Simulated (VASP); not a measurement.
Input of a VASP 6.6.1 run:

The input INCAR:

```
SYSTEM = In2GaAs3
ALGO     = Fast           ! electronic algorithm
EDIFF    = 1E-4           ! SCF threshold, eV
EDIFFG   = -0.08          ! ionic threshold
ENCUT    = 520            ! plane-wave cutoff, eV
GGA      = PE             ! functional
IBRION   = 2              ! ionic algorithm
ISIF     = 3              ! what is computed and relaxed
ISMEAR   = 0              ! smearing method
LASPH    = .True.         ! aspherical terms in the spheres
LCHARG   = .False.        ! write CHGCAR
LREAL    = .False.        ! projectors in reciprocal space
LWAVE    = .False.        ! write WAVECAR
NELM     = 60             ! most SCF steps
NSW      = 24             ! ionic steps
PREC     = Normal         ! precision mode
SIGMA    = 0.15           ! smearing width, eV
```

Contents of KPOINTS:

```
k-points
0
Gamma
  3 3 3
  0 0 0
```

POSCAR

```
In2GaAs3
1.0
    2.1940238300     -7.3690583600      0.0000000000
    2.1940238300      7.3690583600      0.0000000000
    0.0000000000      0.0000000000      4.5406757200
In Ga As
2 1 3
Direct
    0.1250000000      0.8750000000      0.5000000000
    0.8750000000      0.1250000000      0.5000000000
    0.0000000000      0.0000000000      0.0000000000
    0.5000000000      0.5000000000      0.5000000000
    0.3150000000      0.6850000000      0.0000000000
    0.6850000000      0.3150000000      0.0000000000
```

Potentials or basis: VASP PAW PBE potentials, release 64 (In_d, Ga_d, As).

Command:

```bash
$ cat potpaw_PBE.64/In_d/POTCAR potpaw_PBE.64/Ga_d/POTCAR potpaw_PBE.64/As/POTCAR > POTCAR
$ mpirun -np 1 vasp_std > vasp.out
```

Task: Estimate the space group after relaxing (to 0.05 Å).

Result: Cmmm (No. 65).

Task: Predict the relaxed volume.

Result: 23.69 Å³/atom.

Task: Predict the relaxed cell.

Result: a = 9.439 Å, b = 9.439 Å, c = 3.935 Å, α = 90.00°, β = 90.00°, γ = 156.09°.

Task: What does it give for the band gap on the k mesh?

Result: None (metal or under the smearing width).

Stress tensor (GPa, compression positive):
```
-0.40  0.00  0.00
 0.00 -0.14  0.00
 0.00  0.00 -0.19
```

Caveat: the k mesh is coarse (spacing up to 0.50 Å⁻¹), so the values aren't converged.

Run time: the PBE cell relaxation behind this (6 atoms in its input) took 10 min (wall time) on one MPI rank of Intel Xeon Platinum 8488C (Sapphire Rapids). The host was shared, so the time is rough.
